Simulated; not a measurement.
**GdMg3 (AuCu3 type): other levels of theory at one geometry**

One table from this session's results is given with a row withheld; the runs are named, their logs left out.

Program: an electronic-structure code. Level of theory: DFT at several levels, plane waves, PAW. These are calculated values, not measurements.

3 further runs of the same task are left out: 3 that didn't finish. Runs told in other sessions of the task aren't counted.

**Starting point**

The structure is cubic, space group Pm-3m (No. 221). Conventional cell: a = 4.693 Å, b = 4.693 Å, c = 4.693 Å, α = 90.00°, β = 90.00°, γ = 90.00°. Around Gd (site symmetry m-3m) lie 12 Mg at 3.32 Å. Mg (site symmetry 4/mmm) is surrounded by 4 Gd at 3.32 Å and 8 Mg at 3.32 Å.

As a file:

```cif
data_structure
_symmetry_space_group_name_H-M 'Pm-3m'
_symmetry_Int_Tables_number 221
_cell_length_a 4.6927
_cell_length_b 4.6927
_cell_length_c 4.6927
_cell_angle_alpha 90.000
_cell_angle_beta 90.000
_cell_angle_gamma 90.000
_cell_volume 103.34
loop_
_atom_site_label
_atom_site_type_symbol
_atom_site_symmetry_multiplicity
_atom_site_Wyckoff_symbol
_atom_site_fract_x
_atom_site_fract_y
_atom_site_fract_z
_atom_site_occupancy
Gd1 Gd 1 a 0.00000 0.00000 0.00000 1
Mg1 Mg 3 c 0.00000 0.50000 0.50000 1
```

An earlier run at PBE left this cell at 25.836 Å³/atom and 0.00 GPa (8×8×4 mesh), no gap, spin moments in the atoms' spheres Gd 7.47, -7.47 μB. The large moments point both ways and cancel.

Levels to run: r²SCAN; PBEsol; LDA. Hardware: 2 threads of Arm Neoverse V2, shared host.

Set-up of the first run:

File input.yaml:

```yaml
crystal:
  lattice:
    - [4.6927417895, 0.0, 4.6927417895]
    - [0.0, 4.6927417895, 4.6927417895]
    - [0.0, 0.0, 9.385483579]
  atoms:
    - { symbol: Gd, position: [0.0, 0.0, 0.0], spin: 7.0 }
    - { symbol: Mg, position: [0.0, 0.5, 0.0] }
    - { symbol: Mg, position: [0.5, 0.5, 0.5] }
    - { symbol: Mg, position: [0.5, 0.0, 0.0] }
    - { symbol: Gd, position: [0.0, 0.0, 0.5], spin: -7.0 }
    - { symbol: Mg, position: [0.0, 0.5, 0.5] }
    - { symbol: Mg, position: [0.5, 0.5, 0.0] }
    - { symbol: Mg, position: [0.5, 0.0, 0.5] }
basis:
  ecutwfc: 500
  ecutrho_ratio: 4
kpoints:
  mp_grid: { grid: [8, 8, 4] }
hamiltonian:
  xc: r2scan
scf:
  occupations: { method: gaussian, width: 0.05 }
output:
  forces: true
  stress: true
  eigenvalues: true
  populations: true
  hubbard: { sites: [{ species: Gd, l: f }] }
  write_density: true
  write_potential: true
  elf: true
  volumetric_format: npy
magnetization:
  spin_polarized: true
```

The run is started by

```console
$ dft run input.yaml --threads 2 --pin off --max-ram 2662MiB --backend cpu --events-out ev --progress --plain --runs-dir out
```

Steps of the session up to this table: r²SCAN; PBEsol; LDA.

One of the session's tables, all rows but one given; the rest of the session is left out.

```
 level  pressure (GPa)  largest spin moment (μB)
   PBE             0.0                      7.47
   LDA               ?                         ?
PBEsol            -1.1                      7.44
r²SCAN            -0.3                      7.83
```

Estimate the missing values for LDA.

The run gave: pressure (GPa): -2.6; largest spin moment (μB): 7.33. In the column «pressure (GPa)» it is the lowest.

The pressure runs from -2.6 GPa (LDA) to 0.0 GPa (PBE); a negative pressure means that level wants a smaller cell, a positive one a larger cell. Total energies of different levels have different zeros and can't be compared.

To keep in mind: Warnings in the runs' records: stability check not made.

Time and hardware: 4 timed runs behind this (inputs of 8 atoms) needed 18 s to 2.2 min of wall time each, on 2 threads of Arm Neoverse V2. Of these: PBEsol single point, 18 s; LDA single point, 27 s; r2SCAN single point, 51 s. The times give a sense of scale, and aren't a controlled comparison. The machines were shared, and the program was a development build.
